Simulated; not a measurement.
# InGaP2: what a guessed cell relaxes into, part 2 of 2

The task: take a trial cell of InGaP2 to zero force and stress.

DFT PBE, scalar-relativistic, plane waves, PAW. Earlier steps stand in the parts before.

### 4 Relaxation on the finer mesh

The end of the coarse run is made exact in the group found at a tolerance of 0.06 Å and reduced to its primitive cell.

Input file input.yaml:

```yaml
crystal:
  lattice:
    - [5.2161065835, 0.0, 0.0]
    - [0.0, 7.1179381324, 0.0]
    - [0.0, 0.0, 3.0788646699]
  atoms:
    - { symbol: In, position: [0.0, 0.0, 0.1805693521] }
    - { symbol: Ga, position: [0.5, 0.0, 0.7151412378] }
    - { symbol: P, position: [0.0, 0.642179903, 0.6584354451] }
    - { symbol: P, position: [0.0, 0.357820097, 0.6584354451] }
basis:
  ecutwfc: 420
kpoints:
  mp_grid: { grid: [10, 8, 16] }
hamiltonian:
  xc: pbe
scf:
  occupations: { method: gaussian, width: 0.1 }
output:
  forces: true
  stress: true
  eigenvalues: true
  write_density: true
  write_potential: true
  elf: true
  volumetric_format: npy
relax:
  adjacent_minimum: "off"
  f_tol: 0.01
  max_steps: 80
  cell: { stress_tol: 0.05 }
```

Launch:

```console
dft run input.yaml --threads 1 --pin off --max-ram 2560MiB --backend cpu --events-out ev --progress --plain --runs-dir out
```

The log of the run:

```text
Warning: RAYON_NUM_THREADS=1 ignored (pool sized by the plan → 1); use --threads N
[... 10 set-up lines as earlier in the session ...]
Crystal: 4 atoms, lattice volume = 114.312 Å³
Basis set: ecut = 420 eV, 2225 PW (Γ), exchange–correlation on 72×96×48 points (8 copies of the dense FFT grid, shifted against one another)
Bands: 22, of which v1, the nominal top of the filled ones, is band 18 counted from 1 (17 counted from 0)
[... 1 set-up line as earlier in the session ...]
Space group: Pmm2 (ITA 25), of the structure as read, at distance tolerance 4.9e-5 Å
k-points: 270 of 1280 (time reversal used)
[... 10 set-up lines as earlier in the session ...]
SCF iter   1: F=—  HF=-10890.177851 eV  |F-HF|=—  |Δ(HF+E_count)|=         —  Δρ=3.18e-3  dr2=6.98e-2  ethr=1.77e-3  ⟨swp⟩=7.8  Hψ=31693  notcnv=0
preconditioner: auto → LDOS  [metal: Δε(μ)=0.004 eV  Ē_g=12.232 eV  σ=0.100 eV  W_gap=0.02  n_scr=20 (ndim 8)  ℏωp=20.8 eV  f_vac=0.130  D(μ)=1.58/eV (n_scr^D=8)  β→1.0]
SCF iter   2: F=—  HF=-10890.165850 eV  |F-HF|=—  |Δ(HF+E_count)|=   1.20e-2  Δρ=2.55e-3  dr2=2.16e-2  ethr=1.94e-4  ⟨swp⟩=2.4  Hψ=10545  notcnv=0  defer=49
SCF iter   3: F=—  HF=-10890.161695 eV  |F-HF|=—  |Δ(HF+E_count)|=   4.15e-3  Δρ=7.16e-4  dr2=2.06e-3  ethr=5.99e-5  ⟨swp⟩=2.1  Hψ=7927  notcnv=0  defer=49
SCF iter   4: F=—  HF=-10890.161374 eV  |F-HF|=—  |Δ(HF+E_count)|=   3.21e-4  Δρ=1.79e-4  dr2=4.50e-5  ethr=5.71e-6  ⟨swp⟩=2.4  Hψ=7693  notcnv=0  defer=49
SCF iter   5: F=—  HF=-10890.161360 eV  |F-HF|=—  |Δ(HF+E_count)|=   1.46e-5  Δρ=6.04e-5  dr2=5.47e-6  ethr=1.25e-7  ⟨swp⟩=2.2  Hψ=9784  notcnv=0  defer=43
SCF iter   6: F=—  HF=-10890.161361 eV  |F-HF|=—  |Δ(HF+E_count)|=   8.26e-7  Δρ=9.47e-6  dr2=1.02e-7  ethr=1.52e-8  ⟨swp⟩=2.0  Hψ=9730  notcnv=0  defer=39
SCF iter   7: F=-10890.161361 eV  HF=-10890.161361 eV  |F-HF|=6.38e-9  |Δ(HF+E_count)|=   8.41e-8  Δρ=2.36e-6  dr2=8.51e-9  ethr=2.78e-10  ⟨swp⟩=13.2  Hψ=49531  notcnv=0
SCF 1 converged in 7 iterations: F = -10890.161361 eV  dr2 = 8.51e-9
relax step   1: F+E_penalty+E_count = -10890.16136071 eV  Δ(F+E_penalty+E_count) = +0.000e0 eV  max|allowed force component| = 1.030e-1 eV/Å  Δτ_max = 0.0000 Å  P = +0.161 GPa  Ω = 114.312 Å³  (7 SCF iters, dr2 threshold 1.00e-7 eV, accepted)
Crystal: 4 atoms, lattice volume = 114.482 Å³
Basis set: ecut = 420 eV, 2233 PW (Γ), exchange–correlation on 72×96×48 points (8 copies of the dense FFT grid, shifted against one another)
[... 2 set-up lines as earlier in the session ...]
iter 1 solved again at ethr=1.71e-6 eV; its pass at ethr=3.10e-3 eV (dr2=6.14e-4 eV) is discarded
SCF iter   1: F=—  HF=-10890.165612 eV  |F-HF|=—  |Δ(HF+E_count)|=         —  Δρ=8.41e-4  dr2=7.06e-4  ethr=1.71e-6  ⟨swp⟩=2.7  Hψ=39806  notcnv=0
preconditioner: auto → LDOS  [metal: Δε(μ)=0.012 eV  Ē_g=12.262 eV  σ=0.100 eV  W_gap=0.07  n_scr=20 (ndim 8)  ℏωp=20.8 eV  f_vac=0.129  D(μ)=1.98/eV (n_scr^D=10)  β→1.0]
SCF iter   2: F=—  HF=-10890.165526 eV  |F-HF|=—  |Δ(HF+E_count)|=   8.67e-5  Δρ=2.37e-4  dr2=7.12e-5  ethr=1.71e-6  ⟨swp⟩=2.6  Hψ=10392  notcnv=0
SCF iter   3: F=—  HF=-10890.165519 eV  |F-HF|=—  |Δ(HF+E_count)|=   6.47e-6  Δρ=1.12e-4  dr2=1.85e-5  ethr=1.98e-7  ⟨swp⟩=2.5  Hψ=11179  notcnv=0
SCF iter   4: F=—  HF=-10890.165514 eV  |F-HF|=—  |Δ(HF+E_count)|=   5.71e-6  Δρ=3.02e-5  dr2=1.81e-6  ethr=5.13e-8  ⟨swp⟩=2.0  Hψ=10840  notcnv=0
SCF iter   5: F=-10890.165513 eV  HF=-10890.165513 eV  |F-HF|=1.57e-7  |Δ(HF+E_count)|=   4.09e-7  Δρ=1.05e-5  dr2=1.14e-7  ethr=1.11e-9  ⟨swp⟩=13.7  Hψ=56240  notcnv=0
SCF 2 converged in 5 iterations: F = -10890.165513 eV  dr2 = 1.14e-7
  Residual-converged pass: ⟨swp⟩=1.1  Hψ=7035  notcnv=0  max |occ|·‖R‖ = 7.1e-9 eV (tolerance 1.0e-8 eV)  dr2=1.14e-7  dr2_onsite=1.14e-7  max |Δocc| = 4.0e-10
relax step   2: F+E_penalty+E_count = -10890.16551305 eV  Δ(F+E_penalty+E_count) = -4.152e-3 eV  max|allowed force component| = 3.932e-2 eV/Å  Δτ_max = 0.0310 Å  P = -0.115 GPa  Ω = 114.482 Å³  energy of the carried Pulay correction = -2.684e-5 eV  (5 SCF iters, dr2 threshold 4.00e-7 eV, accepted)
Crystal: 4 atoms, lattice volume = 113.619 Å³
Basis set: ecut = 420 eV, 2185 PW (Γ), exchange–correlation on 72×96×48 points (8 copies of the dense FFT grid, shifted against one another)
iter 1 solved again at ethr=4.74e-6 eV; its pass at ethr=3.10e-3 eV (dr2=1.71e-3 eV) is discarded
SCF iter   1: F=—  HF=-10890.167887 eV  |F-HF|=—  |Δ(HF+E_count)|=         —  Δρ=1.52e-3  dr2=1.79e-3  ethr=4.74e-6  ⟨swp⟩=2.2  Hψ=40308  notcnv=0
preconditioner: auto → LDOS  [metal: Δε(μ)=0.005 eV  Ē_g=12.279 eV  σ=0.100 eV  W_gap=0.03  n_scr=20 (ndim 8)  ℏωp=20.9 eV  f_vac=0.127  D(μ)=2.14/eV (n_scr^D=10)  β→1.0]
SCF iter   2: F=—  HF=-10890.167838 eV  |F-HF|=—  |Δ(HF+E_count)|=   4.94e-5  Δρ=4.07e-4  dr2=1.49e-4  ethr=4.74e-6  ⟨swp⟩=2.0  Hψ=9457  notcnv=0
SCF iter   3: F=—  HF=-10890.167855 eV  |F-HF|=—  |Δ(HF+E_count)|=   1.72e-5  Δρ=2.27e-4  dr2=5.98e-5  ethr=4.15e-7  ⟨swp⟩=2.2  Hψ=11109  notcnv=0
SCF iter   4: F=—  HF=-10890.167828 eV  |F-HF|=—  |Δ(HF+E_count)|=   2.74e-5  Δρ=8.09e-5  dr2=8.47e-6  ethr=1.66e-7  ⟨swp⟩=2.0  Hψ=10683  notcnv=0
SCF iter   5: F=—  HF=-10890.167825 eV  |F-HF|=—  |Δ(HF+E_count)|=   2.90e-6  Δρ=2.44e-5  dr2=5.36e-7  ethr=2.35e-8  ⟨swp⟩=2.0  Hψ=10789  notcnv=0
SCF iter   6: F=-10890.167825 eV  HF=-10890.167825 eV  |F-HF|=5.62e-9  |Δ(HF+E_count)|=   3.78e-7  Δρ=4.64e-6  dr2=2.03e-8  ethr=3.02e-10  ⟨swp⟩=12.6  Hψ=53188  notcnv=0
SCF 3 converged in 6 iterations: F = -10890.167825 eV  dr2 = 2.03e-8
  Residual-converged pass: ⟨swp⟩=1.1  Hψ=7046  notcnv=0  max |occ|·‖R‖ = 7.0e-9 eV (tolerance 1.0e-8 eV)  dr2=2.03e-8  dr2_onsite=4.84e-9  max |Δocc| = 1.1e-10
relax step   3: F+E_penalty+E_count = -10890.16782451 eV  Δ(F+E_penalty+E_count) = -2.311e-3 eV  max|allowed force component| = 2.460e-2 eV/Å  Δτ_max = 0.0653 Å  P = -0.018 GPa  Ω = 113.619 Å³  energy of the carried Pulay correction = +1.094e-4 eV  (6 SCF iters, dr2 threshold 1.09e-7 eV, accepted)
[... from here on, the SCF cycles and remarks between the steps are left out ...]
relax step   4: F+E_penalty+E_count = -10890.16818172 eV  Δ(F+E_penalty+E_count) = -3.572e-4 eV  max|allowed force component| = 1.017e-2 eV/Å  Δτ_max = 0.0108 Å  P = +0.080 GPa  Ω = 113.242 Å³  energy of the carried Pulay correction = +1.694e-4 eV  (5 SCF iters, dr2 threshold 3.78e-8 eV, accepted)
relax step   5: F+E_penalty+E_count = -10890.16847703 eV  Δ(F+E_penalty+E_count) = -2.953e-4 eV  max|allowed force component| = 1.874e-2 eV/Å  Δτ_max = 0.0096 Å  P = +0.027 GPa  Ω = 113.384 Å³  energy of the carried Pulay correction = +1.468e-4 eV  (5 SCF iters, dr2 threshold 7.02e-8 eV, accepted)
relax step   6: F+E_penalty+E_count = -10890.16877051 eV  Δ(F+E_penalty+E_count) = -2.935e-4 eV  max|allowed force component| = 1.953e-2 eV/Å  Δτ_max = 0.0177 Å  P = -0.041 GPa  Ω = 113.597 Å³  energy of the carried Pulay correction = +1.130e-4 eV  (6 SCF iters, dr2 threshold 5.07e-8 eV, accepted)
relax step   7: F+E_penalty+E_count = -10890.16948452 eV  Δ(F+E_penalty+E_count) = -7.140e-4 eV  max|allowed force component| = 2.453e-2 eV/Å  Δτ_max = 0.0137 Å  P = -0.002 GPa  Ω = 113.087 Å³  energy of the carried Pulay correction = +1.940e-4 eV  (6 SCF iters, dr2 threshold 2.39e-8 eV, accepted)
relax step   8: F+E_penalty+E_count = -10890.16919404 eV  Δ(F+E_penalty+E_count) = +2.905e-4 eV  max|allowed force component| = 1.169e-1 eV/Å  Δτ_max = 0.0057 Å  P = -0.129 GPa  Ω = 112.855 Å³  energy of the carried Pulay correction = +2.310e-4 eV  (6 SCF iters, dr2 threshold 3.76e-8 eV, rejected (line search))
relax step   9: F+E_penalty+E_count = -10890.16956644 eV  Δ(F+E_penalty+E_count) = -8.191e-5 eV  max|allowed force component| = 7.402e-4 eV/Å  Δτ_max = 0.0020 Å  P = -0.008 GPa  Ω = 112.938 Å³  energy of the carried Pulay correction = +2.178e-4 eV  (8 SCF iters, accepted)
relax step  10: F+E_penalty+E_count = -10890.16962288 eV  Δ(F+E_penalty+E_count) = -5.644e-5 eV  max|allowed force component| = 1.662e-3 eV/Å  Δτ_max = 0.0025 Å  P = -0.006 GPa  Ω = 112.731 Å³  energy of the carried Pulay correction = +2.508e-4 eV  (7 SCF iters, accepted)
Initial wavefunctions: pseudopotential atomic-orbital guess (no wavefunctions were taken with the density)
iter 1 solved again at ethr=4.10e-7 eV; its pass at ethr=3.10e-3 eV (dr2=1.48e-4 eV) is discarded
SCF iter   1: F=—  HF=-10890.168517 eV  |F-HF|=—  |Δ(HF+E_count)|=         —  Δρ=1.28e-4  dr2=5.72e-7  ethr=4.10e-7  ⟨swp⟩=4.5  Hψ=50388  notcnv=0
preconditioner: auto → LDOS  [metal: Δε(μ)=0.010 eV  Ē_g=12.282 eV  σ=0.100 eV  W_gap=0.06  n_scr=20 (ndim 8)  ℏωp=21.0 eV  f_vac=0.122  D(μ)=1.65/eV (n_scr^D=8)  β→1.0]
SCF iter   2: F=—  HF=-10890.169414 eV  |F-HF|=—  |Δ(HF+E_count)|=   8.97e-4  Δρ=6.88e-6  dr2=7.81e-8  ethr=1.59e-9  ⟨swp⟩=2.9  Hψ=11790  notcnv=0
SCF iter   3: F=—  HF=-10890.169414 eV  |F-HF|=—  |Δ(HF+E_count)|=   1.27e-7  Δρ=6.37e-6  dr2=2.99e-8  ethr=2.17e-10  ⟨swp⟩=2.0  Hψ=11008  notcnv=0
SCF iter   4: F=—  HF=-10890.169414 eV  |F-HF|=—  |Δ(HF+E_count)|=   1.11e-7  Δρ=1.23e-6  dr2=1.74e-9  ethr=8.31e-11  ⟨swp⟩=2.0  Hψ=10921  notcnv=0
SCF iter   5: F=—  HF=-10890.169414 eV  |F-HF|=—  |Δ(HF+E_count)|=   9.44e-9  Δρ=6.45e-7  dr2=4.96e-10  ethr=4.85e-12  ⟨swp⟩=2.1  Hψ=9925  notcnv=0
SCF iter   6: F=-10890.169414 eV  HF=-10890.169414 eV  |F-HF|=3.64e-12  |Δ(HF+E_count)|=  2.91e-10  Δρ=7.74e-8  dr2=1.59e-11  ethr=1.00e-12  ⟨swp⟩=8.2  Hψ=41553  notcnv=0
SCF 11 converged in 6 iterations: F = -10890.169414 eV  dr2 = 1.59e-11
relax step  11: F+E_penalty+E_count = -10890.16941421 eV  Δ(F+E_penalty+E_count) = +2.087e-4 eV  max|allowed force component| = 1.663e-3 eV/Å  Δτ_max = 0.0000 Å  P = -0.006 GPa  Ω = 112.731 Å³  stress off target by 1.48e-2 GPa  SCF on the basis re-selected at this cell (its energy is not comparable with the rows above)  (6 SCF iters)
basis re-selected at this cell: Δ(F+E_penalty+E_count) = +2.087e-4 eV, ΔP = -0.001 GPa vs the last step (what re-selecting the basis moved, of the pressure what is left beyond the Pulay correction that the steps carried, after the strain that the cell walked since its last selection, with what the two solves' SCF thresholds leave and, on support functions, any second-order correction that the steps lacked; it is no measure of the basis error at this ecutwfc). This SCF's stress stands 1.48e-2 GPa from its target on what of the cell is left free (relax.cell.stress_tol is 5.00e-2 GPa) and its largest allowed force component is 1.66e-3 eV/Å (relax.f_tol is 1.00e-2 eV/Å): within both
SCF converged after 6 iterations
Free energy (F): -10890.169414 eV
Harris-Foulkes:  -10890.169414 eV  (|F-HF|=3.64e-12)
Internal energy: -10890.161164 eV  (E = F + TS)
E sigma→0 (E₀):  -10890.165289 eV
Entropy (-TS):   -0.008250 eV (-2.063 meV/atom)
Fermi energy:    5.112672 eV
--- Per-component energies (eV) ---
  E_band       = -189.084790
  E_kinetic    = 490.539618
  E_local      = -4656.748057  (includes V_loc(G=0)·N_el)
  E_nonlocal   = 855.792492
  E_hartree    = 2056.826324
  E_xc         = -404.574843
  E_vxc        = -274.412403  (∫ρ·V_xc dr)
  E_paw        = -7275.379627  (= ΣΔE_a)
  E_vpaw       = -717.908951  (= ΣTr[D̂ρ^β])
  E_aug_tail   = -0.000083  (compensation charges beyond the density's cutoff)
  E_ewald      = -1956.616987
  E_smearing   = -0.008250  (= −TS)
  E_closure    = 0.000000  (closes the sum)
  Σ components = -10890.169414   (vs F -10890.169414, Δ=0.00e0)
--- Forces (eV/Å), atoms counted from 1 ---
  atom   1  In     0.00000000    -0.00000000     0.00166257
  atom   2  Ga    -0.00000000     0.00000000    -0.00109982
  atom   3  P     -0.00000000     0.00041944    -0.00028137
  atom   4  P      0.00000000    -0.00041944    -0.00028137
  max |Σ_I F_I| component: 1.37e-8 eV/Å
--- Stress (GPa, compression-positive) ---
       -0.008961      -0.000000       0.000000
       -0.000000       0.005036       0.000000
        0.000000       0.000000      -0.014787
  P = ⅓ Tr σ = -0.0062 GPa (-0.062 kbar)
--- Band table (eV; the first three rows and the last of 270) ---
  k-point 0: bands = ["-9.9559", "-9.9245", "-9.8820", "-9.8628", "-9.8237", "-9.6553", "-9.4293", "-9.3471", "-9.3128", "-9.2406", "-7.5077", "-3.6265", "-3.5355", "1.2770", "1.7995", "3.8337", "4.7805", "5.2239", "5.2805", "5.9745", "7.7635", "8.9796"]
  k-point 1: bands = ["-9.9502", "-9.9178", "-9.8808", "-9.8636", "-9.8259", "-9.6400", "-9.4278", "-9.3469", "-9.3237", "-9.2526", "-7.4710", "-3.5752", "-3.4813", "1.3174", "1.8540", "3.8906", "4.7950", "5.2605", "5.3344", "5.6101", "7.8129", "8.5984"]
  k-point 2: bands = ["-9.9361", "-9.8985", "-9.8774", "-9.8657", "-9.8321", "-9.5947", "-9.4236", "-9.3543", "-9.3464", "-9.2866", "-7.3631", "-3.4238", "-3.3181", "1.4362", "2.0129", "4.0612", "4.7584", "4.8287", "5.3682", "5.4866", "7.6210", "8.0828"]
  k-point 269: bands = ["-9.9832", "-9.9575", "-9.8910", "-9.8790", "-9.7773", "-9.5590", "-9.4204", "-9.3316", "-9.3081", "-9.1625", "-6.1380", "-2.1877", "0.4815", "1.1994", "1.2716", "2.5240", "2.8554", "3.2053", "3.3991", "5.7107", "6.8270", "7.8397"]
--- Relaxed structure (10 steps of the walk, 9 accepted, 1 SCFs on fresh bases) ---
  F+E_penalty+E_count = -10890.16941421 eV   max|allowed force component| = 1.663e-3 eV/Å   (the final SCF, on the basis selected at the relaxed cell)
  cell:  # Å, volume = 112.7311 Å³
    - [5.082625849146553, 8.534441657993842e-18, -6.209802321159865e-33]
    - [1.1646163042054995e-17, 7.090288320633128, -3.530809492744221e-32]
    - [-3.66540458244494e-33, -1.5272519093520582e-32, 3.1281801096457946]
  atoms:
    - { symbol: In, position: [1.869214171026032e-34, 7.61598480008116e-21, 0.17794994049637788] }
    - { symbol: Ga, position: [0.5, 7.615984800081099e-21, 0.6783483158282568] }
    - { symbol: P, position: [-9.085693355431925e-20, 0.643379319693673, 0.6781416118876828] }
    - { symbol: P, position: [9.085693355431909e-20, 0.3566206803063271, 0.6781416118876828] }
```

It took 12 min on 1 thread of Intel Xeon Platinum 8488C (Sapphire Rapids), shared host; peak memory 0.9 GiB.

Relaxation path:

```csv
step,E - E(step 1) (eV/cell),largest force component (eV/Å),pressure (GPa),volume (Å³)
1,0.0000,0.1030,0.16,114.31
2,-0.0042,0.0393,-0.11,114.48
3,-0.0065,0.0246,-0.02,113.62
4,-0.0068,0.0102,0.08,113.24
5,-0.0071,0.0187,0.03,113.38
6,-0.0074,0.0195,-0.04,113.60
7,-0.0081,0.0245,0.00,113.09
8,-0.0078,0.1169,-0.13,112.86
9,-0.0082,0.0007,-0.01,112.94
10,-0.0083,0.0017,-0.01,112.73
11,-0.0081,0.0017,-0.01,112.73
```

Step 1 is the start. Step 11 repeats the geometry before it on a plane-wave basis chosen anew for that cell, so its energy need not be comparable with the rows above. Step 8 was tried and not accepted.

|  | before | after | change |
| --- | --- | --- | --- |
| a (Å) | 5.216 | 5.083 | -2.6 % |
| b (Å) | 7.118 | 7.090 | -0.4 % |
| c (Å) | 3.079 | 3.128 | +1.6 % |
| volume (Å³/atom) | 28.58 | 28.18 | -1.4 % |
| shortest distance (Å) | 2.024 | 2.033 | +0.5 % |
| space group (0.01 Å) | Pmm2 | Pmmm | changed |

Forces and stress were held to the start's 4 operations: a distortion of lower symmetry was not tested.

Density in a lattice plane of the grid's cell (edges 7.09 and 3.13 Å, at 0.000 of the third edge), which holds In and P.

Ten even steps from ' ' (0.11 e/Å³) to '@' (11.58 e/Å³):
```
                                                
                                                
                                                
                                                
::..                                          ..
@@**::                                      ::**
@@**::                                      ::**
--::                                          ::
```
Columns run along the first of these edges and rows up along the second, over one cell in 24 and 8 even steps from the bottom left corner. Atoms in the plane (fractional): In at (0.00, 0.18), P at (0.64, 0.68), P at (0.36, 0.68).

ELF in the same plane.

Ten even steps from ' ' (0.00) to '@' (0.87):
```
--::::::--**@@@@%%####%%%%%%####%%@@@@**--::::::
::::::::==%%@@++    --%%@@%%--    ++@@%%==::::::
::::::::==%%@@++    ::%%@@%%::    ++@@%%==::::::
::::::::--##@@@@##++##%%%%%%##++##@@@@##--::::::
..::--::::==##@@@@%%##**++**##%%@@@@##==::::--::
    ::--::::--==++==--::..::--==++==--::::--::  
    ..--::::::--====--::..::--====--::::::--..  
....--::::--##%%@@%%##++++++##%%@@%%##--::::--..
```
Columns run along the first of these edges and rows up along the second, over one cell in 24 and 8 even steps from the bottom left corner. Atoms in the plane (fractional): In at (0.00, 0.18), P at (0.64, 0.68), P at (0.36, 0.68).

Both are smooth fields of the valence electrons: close to the nuclei they are not physical.

The highest ELF values outside the cores: 0.89 beside P, off the lines to its neighbours, 0.8 Å from P; 0.88 in the shell around P, 0.8 Å from P; 0.85 on the P–P line, 1.0 Å from P.

### 5 Variant: xc_grid 3, occupations.method fermi_dirac, occupations.width 0.025, chi_scale 0.0

Input file input.yaml:

```yaml
crystal:
  lattice:
    - [5.0826258491, 0.0, 0.0]
    - [0.0, 7.0902883206, 0.0]
    - [0.0, 0.0, 3.1281801096]
  atoms:
    - { symbol: In, position: [0.0, 0.0, 0.1779499405] }
    - { symbol: Ga, position: [0.5, 0.0, 0.6783483158] }
    - { symbol: P, position: [0.0, 0.6433793197, 0.6781416119] }
    - { symbol: P, position: [0.0, 0.3566206803, 0.6781416119] }
basis:
  ecutwfc: 420
  xc_grid: 3
kpoints:
  mp_grid: { grid: [10, 8, 16] }
hamiltonian:
  xc: pbe
scf:
  occupations: { method: fermi_dirac, width: 0.025 }
  initial_density: { chi_scale: 0.0 }
output:
  forces: true
  eigenvalues: true
  stress: true
```

Launch:

```console
dft run input.yaml --threads 1 --pin off --max-ram 2560MiB --backend cpu --events-out ev --progress --plain --runs-dir out
```

The log of the run, cut to the lines that bear on the results:

```text
Warning: RAYON_NUM_THREADS=1 ignored (pool sized by the plan → 1); use --threads N
[...]
[... 5 set-up lines as earlier in the session ...]
[...]
Crystal: 4 atoms, lattice volume = 112.731 Å³
Basis set: ecut = 420 eV, 2213 PW (Γ), exchange–correlation on 108×144×72 points (27 copies of the dense FFT grid, shifted against one another)
Bands: 22, of which v1, the nominal top of the filled ones, is band 18 counted from 1 (17 counted from 0)
[... 1 set-up line as earlier in the session ...]
Space group: Pmm2 (ITA 25), of the structure as read, at distance tolerance 4.8e-5 Å
k-points: 270 of 1280 (time reversal used)
[...]
SCF iter   1: F=—  HF=-10890.526691 eV  |F-HF|=—  |Δ(HF+E_count)|=         —  Δρ=2.38e-2  dr2=1.52e0  ethr=3.10e-3  ⟨swp⟩=8.3  Hψ=33172  notcnv=0
[...]
SCF iter   8: F=-10890.166990 eV  HF=-10890.166990 eV  |F-HF|=2.15e-9  |Δ(HF+E_count)|=   4.14e-7  Δρ=2.66e-6  dr2=1.37e-8  ethr=2.78e-10  ⟨swp⟩=8.8  Hψ=31199  notcnv=0
[...]
SCF converged after 8 iterations
Free energy (F): -10890.166990 eV
[...]
E sigma→0 (E₀):  -10890.165316 eV
Entropy (-TS):   -0.003348 eV (-0.837 meV/atom)
Fermi energy:    5.112316 eV
[...]
--- Forces (eV/Å), atoms counted from 1 ---
  atom   1  In     0.00000000     0.00000000     0.00166497
  atom   2  Ga     0.00000000     0.00000000    -0.00110113
  atom   3  P      0.00000000    -0.00224377    -0.00028084
  atom   4  P      0.00000000     0.00224377    -0.00028084
[...]
--- Stress (GPa, compression-positive) ---
        0.003656       0.000000       0.000000
        0.000000      -0.001401       0.000000
        0.000000       0.000000      -0.034197
  P = ⅓ Tr σ = -0.0106 GPa (-0.106 kbar)
--- Band table (eV; the first three rows and the last of 270) ---
[... band rows left out ...]
[...]
```

It took 50 s on 1 thread of Intel Xeon Platinum 8488C (Sapphire Rapids), shared host; peak memory 0.84 GiB.

```tsv
run	ending	energy change	pressure (GPa)	gap (eV)	force (eV/Å)	cycles	time
step 4	converged	0	0.0	0.00	0.00	-	12 min
variant	converged	0.0 meV/atom (σ→0)	0.0	0.00	0.00	8	50 s
```

Changing the numerical grids, smearing and start hardly moves the energy: 0.0 meV/atom.

### 6 Outcome

The summary covers parts 1 to 2. Changes of volume or cell count from the first structure of part 1.

```
                              quantity                                                                      value
symmetry at the end (tolerance 0.05 Å)                                                  space group Pmmm (No. 47)
                     conventional cell  a = 3.128 Å, b = 5.083 Å, c = 7.090 Å, α = 90.00°, β = 90.00°, γ = 90.00°
                                volume                                                              28.18 Å³/atom
     energy over the elements, black P                                                              +0.51 eV/atom
                       gap on the mesh                                                               none (metal)
```

The symmetry goes from space group Pmm2 (No. 25) to space group Pmmm (No. 47) (read at 0.05 Å; 0.001 Å gives Pmm2 (No. 25)), and the volume per atom grows by 38.5 % from the first guess. The formation energy is positive, so the separate elements lie lower. No finished test with a distortion of lower symmetry is shown, so the end may be a saddle point.
